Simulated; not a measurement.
SnS2, CdI2 type, relaxed with r2SCAN+rVV10. It is trigonal, P-3m1 (No. 164); conventional cell a = 3.661 Å, c = 5.962 Å, 23.06 Å³ an atom. Sn is surrounded by 6 S at 2.57 Å; S is surrounded by 3 Sn at 2.57 Å.

The axes x, y and z are those of this cell:
```xyz
3
Lattice="3.6608 0.0000 0.0000 -1.8304 3.1703 0.0000 0.0000 0.0000 5.9618" Properties=species:S:1:pos:R:3 pbc="T T T"
Sn    0.0000    0.0000    0.0000
S     0.0000    2.1135    1.4642
S     1.8304    1.0568    4.4976
```

Unstrained: The PBE gap is indirect, 1.432 eV (Γ–K (0.23 of the way from Γ) to k = (0, 0.464, 0.323)), below the direct gap of 1.917 eV at k = (0, -1/2, 1/4). With r2SCAN the valence top lies at Γ–K (0.23 of the way from Γ) and the conduction bottom at k = (0, 0.464, 0.323), 1.750 eV higher; the smallest vertical gap, at k = (0, -1/2, 1/4), is 2.249 eV. With HSE06 the valence top lies at Γ–K (0.23 of the way from Γ) and the conduction bottom at k = (0, 0.464, 0.323), 2.315 eV higher; the smallest vertical gap, at k = (0, -1/2, 1/4), is 2.766 eV. Meshes: PBE 12×12×4, r2SCAN 12×12×4, HSE06 6×6×4. Strains are changes of length per length. After each strain the atoms were relaxed again with r2SCAN+rVV10 within the symmetry that the strain leaves, so tilts or polar shifts that break it weren't tested; points keep the names that they have in the unstrained zone. The values are computed, spin-unpolarised, and not measurements.

**Question.** Estimate what uniaxial +1.0 % along z, other directions held does to the gap.

**Answer.** PBE: the gap goes from 1.432 to 1.477 eV (+0.045 eV); the edges go from Γ–K (0.23) → (0, 0.464, 0.323) to (-0.099, 0.193, 0) → (0, 0.466, 0.328). r2SCAN: the gap goes from 1.750 to 1.797 eV (+0.047 eV); the edges go from Γ–K (0.23) → (0, 0.464, 0.323) to (-0.099, 0.193, 0) → (0, 0.466, 0.328). HSE06: the gap goes from 2.315 to 2.362 eV (+0.047 eV); the edges go from Γ–K (0.23) → (0, 0.464, 0.323) to (-0.099, 0.193, 0) → (0, 0.466, 0.328).

**Question.** For epitaxial +1.5 % in the xy plane, how far does the free direction move, and what happens to the gap?

**Answer.** The normal strain at zero normal stress is -1.23 %, 0.82 of the in-plane strain with the sign turned. PBE: the gap goes from 1.432 to 1.262 eV (-0.170 eV); the edges go from Γ–K (0.23) → (0, 0.464, 0.323) to Γ → (0, 0.456, 0.307). r2SCAN: the gap goes from 1.750 to 1.564 eV (-0.186 eV); the edges go from Γ–K (0.23) → (0, 0.464, 0.323) to Γ → (0, 0.456, 0.307). HSE06: the gap goes from 2.315 to 2.145 eV (-0.170 eV); the edges go from Γ–K (0.23) → (0, 0.464, 0.323) to Γ → (0, 0.456, 0.307).

**Question.** Estimate what epitaxial -3.0 % in the xy plane, free normal strain +2.23 % does to the gap.

**Answer.** PBE: the gap goes from 1.432 to 1.407 eV (-0.025 eV); the edges go from Γ–K (0.23) → (0, 0.464, 0.323) to (0, 0.130, -0.161) → (0, 0.474, 0.362). r2SCAN: the gap goes from 1.750 to 1.741 eV (-0.009 eV); the edges go from Γ–K (0.23) → (0, 0.464, 0.323) to (0, 0.130, -0.161) → (0, 0.474, 0.362). HSE06: the gap goes from 2.315 to 2.237 eV (-0.078 eV); the edges go from Γ–K (0.23) → (0, 0.464, 0.323) to (0, 0.130, -0.161) → (0, 0.474, 0.362).

**Question.** Apply uniaxial -5.0 % along x, other directions held. How far does the gap move, against the unstrained cell?

**Answer.** PBE: the gap goes from 1.432 to 1.143 eV (-0.289 eV); the edges go from Γ–K (0.23) → (0, 0.464, 0.323) to (0, 0.159, -0.143) → (-0.466, 0.003, 1/3). r2SCAN: the gap goes from 1.750 to 1.463 eV (-0.287 eV); the edges go from Γ–K (0.23) → (0, 0.464, 0.323) to (0, 0.159, -0.143) → (-0.466, 0.003, 1/3). HSE06: the gap goes from 2.315 to 1.950 eV (-0.365 eV); the edges go from Γ–K (0.23) → (0, 0.464, 0.323) to (0, 0.159, -0.143) → (-0.466, 0.003, 1/3).

**Question.** Apply isotropic +4.0 % on every length. How far does the gap move, against the unstrained cell?

**Answer.** PBE: the gap goes from 1.432 to 1.325 eV (-0.107 eV); the edges go from Γ–K (0.23) → (0, 0.464, 0.323) to Γ → (0, 0.471, 0.279). r2SCAN: the gap goes from 1.750 to 1.621 eV (-0.129 eV); the edges go from Γ–K (0.23) → (0, 0.464, 0.323) to Γ → (0, 0.471, 0.279). HSE06: the gap goes from 2.315 to 2.226 eV (-0.089 eV); the edges go from Γ–K (0.23) → (0, 0.464, 0.323) to Γ → (0, 0.471, 0.279).

No spin-orbit coupling is included; it can move band edges with weight on the heavy atoms by tenths of an eV.

Where an edge lies off the special points, it is a point of the mesh or the k point where a search put PBE's edge or least direct gap, reused for the other functionals, whose own edges may lie a little apart.

Coordinates of k points refer to the reciprocal vectors of the primitive cell of the runs.

The meshes of the hybrids are coarse, so their gaps aren't converged to the digits shown.

Wall time of the runs with 3 atoms in the input: PBE single point (6 runs), 2.9 to 6.5 s each; r2SCAN single point (6 runs), 6.8 to 14 s each; HSE06 single point (6 runs), 86 s to 1.8 min each. They ran on 2 threads of Arm Neoverse V1. Launch command: `dft run input.yaml --threads 2 --pin off --max-ram 2211MiB --backend cpu --events-out ev --progress --plain --runs-dir out`. The times give a sense of scale, and aren't a controlled comparison. The hosts were shared, so the times are rough. The program was a development build.
